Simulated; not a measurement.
The calculation used an electronic-structure code, DFT PBE, scalar-relativistic, plane waves, PAW. All cells share a 420 eV cutoff and Γ-centred k meshes spaced about 0.3 Å⁻¹ or finer (0.25 for metals, 2π included). No spin polarisation.

Relaxed structures of Zn2SbO4, with energies over the first row. Coordination counts O atoms around Sb and Zn (those within 1.25 times the shortest such distance or 1.15 times the sum of covalent radii, 1.27 where that leaves under three; a plus sign parts nearer from farther groups; a slash parts the counts of unlike sites).

```csv
#,form,sites,V (Å³/atom),coordination,ΔE (meV/atom)
1,Pm,"Zn 1a, 1b; Sb 1b; O 1a, 1b, 1a, 1b",13.1,"Zn 2+2/3+1, Sb 4",0
2,P-4m2,"Zn 2g; Sb 1b; O 2g, 1c, 1d",15.0,"Zn 5, Sb 4",31
3,I4/mmm,Zn 4e; Sb 2a; O 8g,12.8,"Zn 4, Sb 8",139
```

A further structure, relaxed alike:

```yaml
crystal:
  lattice:
    - [1.68645, 0.97367, 11.91520]
    - [-1.68645, 0.97367, 11.91520]
    - [0.00000, -1.94734, 11.91520]
  atoms:
    - { symbol: Zn, position: [0.86501, 0.86501, 0.86501] }
    - { symbol: Zn, position: [0.13500, 0.13500, 0.13500] }
    - { symbol: Sb, position: [0.00000, 0.00000, 0.00000] }
    - { symbol: O, position: [0.20023, 0.20023, 0.20023] }
    - { symbol: O, position: [0.79977, 0.79977, 0.79977] }
    - { symbol: O, position: [0.36084, 0.36084, 0.36084] }
    - { symbol: O, position: [0.63916, 0.63916, 0.63916] }
```

Question: Place it among the others.

Answer: It is the lowest, 19 meV/atom below row 1, with space group R-3m (No. 166) and 16.8 Å³/atom. Counting O atoms around Sb and Zn, this cell has Zn 3+1, Sb 6 and row 1 has Zn 2+2/3+1, Sb 4. Zn has 3 O at 1.95 Å and 1 O at 2.33 Å; Sb is surrounded by 6 O at 2.18 Å; O on its first site has 3 Zn at 1.95 Å and 1 Zn at 2.33 Å; O on its second site has 3 Sb at 2.18 Å.

The k mesh leaves some 4 meV/atom of noise in the energy of each metallic cell. Weakly bound directions are ill-defined at this level, which has no dispersion term (R-3m, I4/mmm), and this can change margins and order among such cells. Spin–orbit coupling, which can matter for Sb, is left out. In R-3m, Pm, P-4m2, I4/mmm an odd number of electrons in the primitive cell allows no gap without spin; a larger cell or a magnetic state could open one. Cells relaxed within their symmetry can be saddle points. Some candidate types were left out of the draw beforehand, so a known form may be missing.

Timing: 4 of the runs behind this (PBE cell relaxation; inputs of 7 atoms) took 4.6 to 13 min of wall time each, on one thread of Arm Neoverse N1. Launch command: `dft run input.yaml --threads 1 --pin off --max-ram 2560MiB --backend cpu --events-out ev --progress --plain --runs-dir out`. The hosts were shared, so the times are rough. The program was a development build.
